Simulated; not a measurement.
Level of theory: DFT PBE, scalar-relativistic, plane waves, PAW. Settings: cutoff 420 eV, Γ-centred meshes spaced at most about 0.3 Å⁻¹, and about 0.25 Å⁻¹ or finer for metals (2π included), Gaussian smearing. No spin polarisation in the final relaxations.

Temperature and zero-point effects are left out. All come from trial cells, and lower structures may exist.

Question: Order these relaxed structures of Zn4S3O by energy, lowest first, with the energy over the lowest of them.
A. Space group I-42m (No. 121), tetragonal, a = 5.245 Å, c = 10.399 Å. Around Zn lie 1 O at 2.04 Å and 3 S at 2.34–2.37 Å; S on a site of symmetry -4 is surrounded by 4 Zn at 2.34 Å; S on a site of symmetry -42m has 4 Zn at 2.37 Å; around O lie 4 Zn at 2.04 Å.
B. Space group I4/mmm (No. 139), tetragonal, a = 4.901 Å, c = 10.064 Å. Around Zn on a site of symmetry mmm lie 2 O at 2.45 Å and 4 S at 2.45–2.52 Å; Zn on a site of symmetry 4mm is surrounded by 1 O at 2.05 Å, 4 S at 2.50 Å and 1 S at 2.99 Å; S on a site of symmetry -4m2 is surrounded by 6 Zn at 2.50–2.52 Å; O has 2 Zn at 2.05 Å and 4 Zn at 2.45 Å; 1 more site not described.

Answer: A (0 meV/atom), B (298 meV/atom). Forms: A S and O ordered on zinc blende sites, I-42m; B S and O ordered on rock salt sites, I4/mmm. Counting O or S atoms around Zn (for each partner element, those within 1.25 times its shortest distance or 1.15 times the sum of covalent radii, where it is the nearest in units of that sum or under 1.3; a plus sign parts groups by distance over the sum of covalent radii; a slash parts the counts of unlike sites): A has Zn 4; B has Zn 4/5+1.

With atoms moved at random, I-42m came back. Other cells relaxed within their symmetry can be saddle points. Some candidate types were left out of the draw beforehand, so a known form may be missing.

Of two of the runs behind this (PBE cell relaxation; inputs of 8 atoms), the shorter needed 55 s of wall time and the longer 2.6 min, on one thread of Intel Xeon Platinum 8488C (Sapphire Rapids). Launch command: `dft run input.yaml --threads 1 --pin off --max-ram 2560MiB --backend cpu --events-out ev --progress --plain --runs-dir out`. The hosts were shared, and the program was a development build.
